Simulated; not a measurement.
Level of theory: DFT, HSE06, scalar-relativistic, no spin polarisation; plane waves to 420 eV with PAW datasets, 6×6×6 k-mesh, Gaussian smearing of 0.05 eV; PAW files: the program's generated set soft_2.

The calculation on XGa2, where X is one element, gave:

```json
{
 "Space group": "P6/mmm (No. 191)",
 "Conventional cell": "a = 4.252 Å, b = 4.252 Å, c = 4.242 Å, α = 90.00°, β = 90.00°, γ = 120.00°",
 "Volume": "22.14 Å³/atom",
 "Band gap": "zero (semimetal)",
 "Density of states at the Fermi level": "about 0.04 states/(eV·atom) (so small a value isn't resolved on this mesh)",
 "f electrons (orthogonalised atomic orbitals)": "X 0.30",
 "Bulk modulus (Birch–Murnaghan)": "101 GPa",
 "Pressure derivative B0′": "4.8"
}
```

Sites: X on 1a, Ga on 2d.

Which element is X?
A. Ac
B. Pa
C. Ra
D. Th

D. X is Th, so the compound is ThGa2.

The start was a prototype's sites filled with these elements; the Crystallography Open Database holds the compound in this structure.

For elements this heavy, spin–orbit coupling would shift levels and gaps; it isn't included here. Pressures of hybrids are less tightly converged. For a metal under a hybrid functional this mesh is coarse.

Wall times with 3 atoms in the input, where recorded: HSE06 fixed-volume relaxation (4 runs), 43 to 62 s each; HSE06 single point, 2.9 min. They ran on 4 threads of Intel Xeon 6975P-C (Granite Rapids). This isn't a like-for-like benchmark. The hosts were shared, and the program was a development build.
